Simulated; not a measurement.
**An added Be started as a split pair with a P atom in zincblende AlP, 65 atoms, charge +2**

All numbers come from an electronic-structure code (PAW, plane waves, no spin–orbit coupling) at the single k point (¼, ¼, ¼) without its symmetry partners. The atoms were relaxed with PBEsol in a fixed cell; other functionals are single points on those atoms unless said otherwise. The valence top and gap of the host come from its small cell on a dense mesh, with the band extrema sought between the mesh points, lined up by the mean potential, PBEsol gap 1.45 eV, HSE06 gap 2.28 eV, r²SCAN gap 1.92 eV. The charge correction uses an assumed dielectric constant of 9.8.

Relaxed structure:

```
Al P Be
1.0
    10.94000    0.00000    0.00000
     0.00000   10.94000    0.00000
     0.00000    0.00000   10.94000
Al P Be
32 32 1
Direct
  0.99940 0.99914 0.99932
  0.00048 0.00021 0.49673
  0.00050 0.49662 0.00036
  0.99889 0.49738 0.49752
  0.49691 0.00022 0.00035
  0.49766 0.99861 0.49752
  0.49765 0.49739 0.99879
  0.49609 0.49583 0.49585
  0.24843 0.24816 0.99885
  0.24823 0.24796 0.49731
  0.24880 0.74826 0.99864
  0.24824 0.74793 0.49780
  0.74853 0.24854 0.99863
  0.74822 0.24794 0.49779
  0.74864 0.74834 0.00741
  0.74804 0.74779 0.48959
  0.24845 0.99868 0.24832
  0.24877 0.99846 0.74834
  0.24820 0.49722 0.24808
  0.24823 0.49768 0.74808
  0.74847 0.99846 0.24863
  0.74860 0.00726 0.74850
  0.74821 0.49770 0.24814
  0.74809 0.48942 0.74792
  0.99896 0.24818 0.24831
  0.99873 0.24850 0.74835
  0.99874 0.74819 0.24862
  0.00754 0.74832 0.74852
  0.49748 0.24794 0.24808
  0.49797 0.24795 0.74808
  0.49799 0.74793 0.24815
  0.48970 0.74781 0.74791
  0.12388 0.12359 0.12377
  0.12329 0.12301 0.62441
  0.12332 0.62428 0.12312
  0.12439 0.62184 0.62198
  0.62456 0.12305 0.12312
  0.62212 0.12411 0.62198
  0.62211 0.62184 0.12425
  0.62727 0.62699 0.62701
  0.37336 0.37309 0.12335
  0.37359 0.37331 0.62390
  0.37409 0.87284 0.12300
  0.37238 0.87423 0.62192
  0.87311 0.37380 0.12300
  0.87450 0.37210 0.62191
  0.87512 0.87485 0.12467
  0.86915 0.86886 0.62738
  0.37337 0.12322 0.37323
  0.37404 0.12284 0.87297
  0.37354 0.62376 0.37338
  0.37240 0.62179 0.87438
  0.87309 0.12281 0.37389
  0.87511 0.12452 0.87497
  0.87452 0.62178 0.37227
  0.86913 0.62720 0.86903
  0.12348 0.37310 0.37322
  0.12312 0.37375 0.87298
  0.12309 0.87281 0.37390
  0.12480 0.87486 0.87499
  0.62404 0.37326 0.37339
  0.62205 0.37213 0.87438
  0.62206 0.87426 0.37227
  0.62749 0.86884 0.86903
  0.74944 0.74906 0.74970
```

Chemical potentials μ are those of reference phases of the elements at zero temperature by the same functional (the usual solids, diamond for C, grey Sn, and the molecules H2, N2, O2, F2, Cl2, Br2 and S8).

```csv
functional,E(defect) − E(host) − Σ nμ + q·E_VBM (eV),monopole (eV),alignment (eV),formation energy at E_F = VBM (eV),moment (μB),"wall time, shared host"
PBEsol,-0.85,0.76,0.02,-0.07,0 (no spin),85 s on 7 threads of Neoverse-V2 (relaxation)
HSE06,-1.55,0.76,0.04,-0.75,0 (no spin),3 min on 7 threads of Neoverse-V2
r²SCAN,-0.98,0.76,0.04,-0.18,0 (no spin),40 s on 7 threads of Neoverse-V2
```

How does the monopole term follow by hand for this cubic cell?

q²·α·e²/(4πε₀)/(2εL) with the Madelung constant α = 2.837 and e²/4πε₀ = 14.40 eV·Å: 4 × 2.837 × 14.40 / (2 × 9.8 × 10.940) = 0.76 eV.

HSE06 one-electron levels near the gap (the ten most localised at most), from the host's valence top, not corrected for the charge's images:

```tsv
level (eV)	spin	filling	atoms sharing it	element of the atom with most weight
-0.13	both	2.00	49.9	spread
-0.13	both	2.00	49.9	spread
```

r²SCAN one-electron levels near the gap (the ten most localised at most), from the host's valence top, not corrected for the charge's images:

| level (eV) | spin | filling | atoms sharing it | element of the atom with most weight |
| --- | --- | --- | --- | --- |
| -0.12 | both | 2.00 | 49.4 | spread |
| -0.12 | both | 2.00 | 49.4 | spread |
| 2.19 | both | 0.00 | 33.6 | spread |

All elements are taken at their own reference at once; growth conditions shift these energies, within the limits that competing phases set.

One k point and a cell of this size can leave errors of several tenths of an eV in such numbers.
